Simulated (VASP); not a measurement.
**AlGaN2 in VASP: one cell, several levels of theory**

Aim: gap, levels, forces and stress of AlGaN2 as one 4-atom ordering on the zincblende lattice at fixed geometry. Runs: PBE, LDA, PBEsol. The results are then set beside those of the unnamed code for the same cell. This is a trial cell built on a prototype, not taken from a measured structure, and it needn't be the compound's ground state.

The runs shown are made with VASP 6.6.1. PAW datasets, plane waves. These are computed values for a spin-unpolarised cell that may be hypothetical; none is a measurement.

**1. The system as given**

The cell comes from an earlier relaxation with r2SCAN in another program.

It is trigonal, R3m (No. 160); conventional cell a = 3.135 Å, c = 15.360 Å, 10.90 Å³ an atom. Near Al stand 4 N at 1.88–1.91 Å; near Ga stand 4 N at 1.93–1.96 Å; near N stand 3 Al at 1.91 Å and 1 Ga at 1.96 Å; near N stand 1 Al at 1.88 Å and 3 Ga at 1.93 Å.

As a file:

Space group R3m:H (No. 160). a = 3.135 Å, b = 3.135 Å, c = 15.360 Å, α = 90.00°, β = 90.00°, γ = 120.00°
```
atom  site  symmetry       x       y       z
  Al    3a        3m  0.0000  0.0000  0.0003
  Ga    3a        3m  0.3333  0.6667  0.1665
   N    3a        3m  0.3333  0.6667  0.0390
   N    3a        3m  0.6667  0.3333  0.2109
```

**2. Single point with PBE**

Input file INCAR:

```
ENCUT = 520.000000
SIGMA = 0.020000
EDIFF = 1.00e-07
GGA = PE
PREC = Accurate
IBRION = -1
ISIF = 2
ISMEAR = -1
NBANDS = 21
NELM = 120
NSW = 0
LASPH = .TRUE.
LCHARG = .FALSE.
LWAVE = .FALSE.
LREAL = .FALSE.
```

Input file KPOINTS:

```
KPOINTS created by Atomic Simulation Environment
0
Gamma
10 10 10
0 0 0
```

Input file KPOINTS_OPT:

```
special points
10
Reciprocal
0.0000000000 0.0000000000 0.0000000000 1
0.5000000000 0.0000000000 0.0000000000 1
0.5000000000 0.1875000281 -0.1875000281 1
0.8124999719 0.5000000000 0.1875000281 1
0.5000000000 0.5000000000 0.5000000000 1
0.3437500140 0.0000000000 -0.3437500140 1
0.6562499860 0.3437500140 0.0000000000 1
0.5000000000 0.5000000000 0.0000000000 1
0.6562499860 0.6562499860 0.1875000281 1
0.8124999719 0.3437500140 0.3437500140 1
```

Input file POSCAR:

```
Al Ga N
 1.0000000000000000
     1.5677238936055955    0.9051258119881991    5.1201613480772936
    -1.5677238936055955    0.9051258119881991    5.1201613480772936
    -0.0000000000000000   -1.8102516239763975    5.1201613480772936
 Al  Ga  N
   1   1   2
Cartesian
  1.5677238936055951  0.9051258119881990  5.1241189263407447
  0.0000000000000000  0.0000000000000003  7.6771268352387541
  0.0000000000000000  0.0000000000000001  5.7193659448271186
 -0.0000000000000000  0.0000000000000005 13.4803967206125126
```

Potentials: the recommended PBE PAW datasets, 26 valence electrons in the neutral cell.

Command:

```sh
mpirun -np 1 vasp_std
```

Printed to the terminal (iteration lines stand in OSZICAR):

```text
POSCAR found type information on POSCAR AlGaN
 POSCAR found :  3 types and       4 ions
 LDA part: xc-table for (Slater+PW92), standard interpolation
 POSCAR, INCAR and KPOINTS ok, starting setup
 FFT: planning ... GRIDC
 FFT: planning ... GRID_SOFT
 FFT: planning ... GRID
 WAVECAR not read
 entering main loop
 Start KPOINTS_OPT (optional k-point list driver)
k-point batch [1-10\10]
```

OSZICAR:

```text
N       E                     dE             d eps       ncg     rms          rms(c)
DAV:   1     0.188195159506E+03    0.18820E+03   -0.12385E+04  5207   0.180E+03
DAV:   2    -0.860503818485E+01   -0.19680E+03   -0.18401E+03  5372   0.429E+02
DAV:   3    -0.307743636211E+02   -0.22169E+02   -0.21884E+02  5708   0.113E+02
DAV:   4    -0.314250875286E+02   -0.65072E+00   -0.64955E+00  5917   0.208E+01
DAV:   5    -0.314389229211E+02   -0.13835E-01   -0.13834E-01  5860   0.286E+00    0.116E+01
DAV:   6    -0.269109142242E+02    0.45280E+01   -0.13931E+01  7206   0.491E+01    0.375E+00
DAV:   7    -0.269727519876E+02   -0.61838E-01   -0.11103E+00  5052   0.860E+00    0.278E+00
DAV:   8    -0.269723436656E+02    0.40832E-03   -0.17049E-01  6662   0.485E+00    0.115E+00
DAV:   9    -0.269550514261E+02    0.17292E-01   -0.47762E-02  6660   0.351E+00    0.377E-01
DAV:  10    -0.269552407448E+02   -0.18932E-03   -0.63842E-03  5538   0.553E-01    0.893E-02
DAV:  11    -0.269554048990E+02   -0.16415E-03   -0.33341E-04  6893   0.249E-01    0.277E-02
DAV:  12    -0.269554233659E+02   -0.18467E-04   -0.46443E-05  5677   0.834E-02    0.119E-02
DAV:  13    -0.269554256696E+02   -0.23037E-05   -0.43075E-06  6530   0.196E-02    0.782E-03
DAV:  14    -0.269554259365E+02   -0.26686E-06   -0.14174E-06  5976   0.153E-02    0.307E-03
DAV:  15    -0.269554259026E+02    0.33851E-07   -0.16801E-07  4781   0.355E-03
   1 F= -.26955426E+02 E0= -.26955426E+02  d E =-.186272E-10
       N       E                     dE             ncg
DAV:   1     0.504835210081E+04   -0.75302E+04      451
DAV:   2     0.318335400383E+04   -0.18650E+04      463
DAV:   3     0.297918646792E+04   -0.20417E+03      496
DAV:   4     0.297349571080E+04   -0.56908E+01      511
DAV:   5     0.297334381206E+04   -0.15190E+00      569
DAV:   6     0.297333982142E+04   -0.39906E-02      570
DAV:   7     0.297333979109E+04   -0.30331E-04      561
DAV:   8     0.297333979057E+04   -0.52328E-06      504
DAV:   9     0.297333979056E+04   -0.61564E-08      384
```

The lines after F= are the extra pass for the points of KPOINTS_OPT, at fixed density; their E is not a total energy.

Parts of OUTCAR:

```text
k-points           NKPTS =    116   k-points in BZ     NKDIM =    116   number of bands    NBANDS=     21

   NELECT =      26.0000    total number of electrons

   dimension x,y,z NGX =    40 NGY =   40 NGZ =   40
   dimension x,y,z NGXF=    80 NGYF=   80 NGZF=   80

  energy-cutoff  :      520.00
  volume of cell :       43.59
      direct lattice vectors                 reciprocal lattice vectors
     1.567723894  0.905125812  5.120161348     0.318933712  0.184136464  0.065102115
    -1.567723894  0.905125812  5.120161348    -0.318933712  0.184136464  0.065102115
     0.000000000 -1.810251624  5.120161348     0.000000000 -0.368272928  0.065102115

 k-points in reciprocal lattice and weights: KPOINTS created by Atomic Simulation Env
   0.00000000  0.00000000  0.00000000       0.001
   0.10000000 -0.00000000  0.00000000       0.006
   0.20000000 -0.00000000  0.00000000       0.006
   0.30000000  0.00000000  0.00000000       0.006
   0.40000000  0.00000000  0.00000000       0.006
   0.50000000 -0.00000000 -0.00000000       0.003
   0.10000000  0.10000000  0.00000000       0.006
   0.20000000  0.10000000  0.00000000       0.012
[... 108 more k-points ...]

 E-fermi :   6.1705

 k-point     1 :       0.0000    0.0000    0.0000
  band No.  band energies     occupation
      1      -9.8711      2.00000
      2      -8.5916      2.00000
      3      -7.3668      2.00000
      4      -7.3668      2.00000
      5      -7.0898      2.00000
      6      -7.0898      2.00000
      7      -6.3918      2.00000
      8      -0.8352      2.00000
      9       4.7735      2.00000
     10       4.7735      2.00000
     11       5.6216      2.00000
     12       5.7889      2.00000
     13       5.7889      2.00000
     14       8.5107      0.00000
     15      11.7703      0.00000
     16      14.8809      0.00000
     17      16.3224      0.00000
     18      16.3224      0.00000
     19      17.1085      0.00000
     20      17.1085      0.00000
     21      17.1456      0.00000

 k-point     2 :       0.1000   -0.0000    0.0000
  band No.  band energies     occupation
      1      -9.7560      2.00000
      2      -8.5577      2.00000
      3      -7.3500      2.00000
      4      -7.3477      2.00000
      5      -7.1049      2.00000
      6      -7.0904      2.00000
      7      -6.3355      2.00000
      8      -0.6681      2.00000
      9       4.2202      2.00000
     10       4.6788      2.00000
     11       4.9514      2.00000
     12       5.5444      2.00000
     13       5.6201      2.00000
     14       9.2280      0.00000
     15      12.2973      0.00000
     16      14.0839      0.00000
     17      16.3073      0.00000
     18      16.6133      0.00000
     19      16.8474      0.00000
     20      17.3375      0.00000
     21      17.4358      0.00000

 k-point     3 :       0.2000   -0.0000    0.0000
  band No.  band energies     occupation
      1      -9.4481      2.00000
      2      -8.4693      2.00000
      3      -7.3002      2.00000
      4      -7.2853      2.00000
      5      -7.1276      2.00000
      6      -7.0883      2.00000
      7      -6.1851      2.00000
      8      -0.1935      2.00000
      9       3.0068      2.00000
     10       3.4849      2.00000
     11       4.4486      2.00000
     12       5.2036      2.00000
     13       5.2286      2.00000
     14      10.3916      0.00000
     15      12.6353      0.00000
     16      13.6628      0.00000
     17      15.6183      0.00000
     18      16.8176      0.00000
     19      17.2668      0.00000
     20      17.5620      0.00000
     21      17.9188      0.00000

 k-point     4 :       0.3000    0.0000    0.0000
  band No.  band energies     occupation
      1      -9.0825      2.00000
      2      -8.3342      2.00000
      3      -7.2520      2.00000
      4      -7.2348      2.00000
      5      -7.0734      2.00000
      6      -7.0259      2.00000
      7      -5.9914      2.00000
      8       0.4262      2.00000
      9       1.7867      2.00000
     10       2.1036      2.00000
     11       4.1972      2.00000
     12       4.6720      2.00000
     13       4.7248      2.00000
     14      11.2699      0.00000
     15      11.8343      0.00000
     16      14.0663      0.00000
     17      15.2964      0.00000
     18      16.5329      0.00000
     19      17.2685      0.00000
     20      17.7879      0.00000
     21      18.5681      0.00000

 k-point     5 :       0.4000    0.0000    0.0000
  band No.  band energies     occupation
      1      -8.8588      2.00000
      2      -8.1565      2.00000
      3      -7.2503      2.00000
      4      -7.2270      2.00000
      5      -7.0455      2.00000
      6      -6.7239      2.00000
      7      -5.8600      2.00000
      8       0.2264      2.00000
      9       1.0773      2.00000
     10       1.8892      2.00000
     11       3.8810      2.00000
     12       4.0261      2.00000
     13       4.3496      2.00000
     14      11.3134      0.00000
     15      11.5973      0.00000
     16      13.8086      0.00000
     17      15.1651      0.00000
     18      16.3880      0.00000
     19      17.4572      0.00000
     20      18.0817      0.00000
     21      18.7872      0.00000

 k-point     6 :       0.5000   -0.0000   -0.0000
  band No.  band energies     occupation
      1      -8.8012      2.00000
      2      -8.0687      2.00000
      3      -7.2591      2.00000
      4      -7.2211      2.00000
      5      -7.0308      2.00000
      6      -6.5094      2.00000
      7      -5.8550      2.00000
      8      -0.1114      2.00000
      9       0.6905      2.00000
     10       2.6818      2.00000
     11       3.0813      2.00000
     12       3.9753      2.00000
     13       4.2005      2.00000
     14      11.2234      0.00000
     15      11.4955      0.00000
     16      13.7412      0.00000
     17      15.0469      0.00000
     18      16.5434      0.00000
     19      17.3820      0.00000
     20      18.2088      0.00000
     21      18.7450      0.00000

[... the tables of k-points 7 to 116 left out ...]

  Total        1.4502106      1.4502106      1.4440362      0.0000000      0.0000000      0.0000000
  in kB       53.3001251     53.3001251     53.0731947      0.0000000      0.0000000      0.0000000
  external PRESSURE =      53.2244816 kB  Pullay stress =       0.0000000 kB

 POSITION                                       TOTAL-FORCE (eV/Angst)
 -----------------------------------------------------------------------------------
      0.00000      0.00000      0.00396         0.000000      0.000000      0.009330
      0.00000      0.00000      7.67713         0.000000     -0.000000     -0.008108
      0.00000      0.00000      5.71937         0.000000     -0.000000     -0.092762
      0.00000      0.00000     13.48040         0.000000      0.000000      0.091540
 -----------------------------------------------------------------------------------
    total drift:                                0.000000      0.000000     -0.000086

  FREE ENERGIE OF THE ION-ELECTRON SYSTEM (eV)
  ---------------------------------------------------
  free  energy   TOTEN  =       -26.9554259026 eV

  energy  without entropy=      -26.9554259026  energy(sigma->0) =      -26.95542590
```

Hardware: 1 MPI rank of Intel Xeon Platinum 8488C, shared host.

The levels at the points of KPOINTS_OPT are read from vasprun.xml.

Near the gap, in eV above the top of the last filled band v; c is the band after it:

```
point    v−1      v     c   c+1
    Γ   0.00   0.00  2.72  5.98
    L  -1.81  -1.59  5.43  5.71
   B1  -1.84  -1.76  5.67  5.94
    B  -1.84  -1.76  5.67  5.94
    Z  -0.17  -0.17  4.75  5.47
    X  -2.03  -1.69  5.49  6.46
    Q  -2.03  -1.69  5.49  6.46
```

PBE gives a direct gap of 2.72 eV at Γ. Pressure: 5.32 GPa, and the largest force is 0.093 eV/Å, on atom 3 (N).

(Continued in part 2 of 3.)

Wall times with 4 atoms in the input: PBEsol single point, 4.5 min; LDA single point, 4.6 min; PBE single point, 4.8 min. They ran on one MPI rank of Intel Xeon Platinum 8488C. The times give a sense of scale, and aren't a controlled comparison. The machines were shared, so the times are rough.
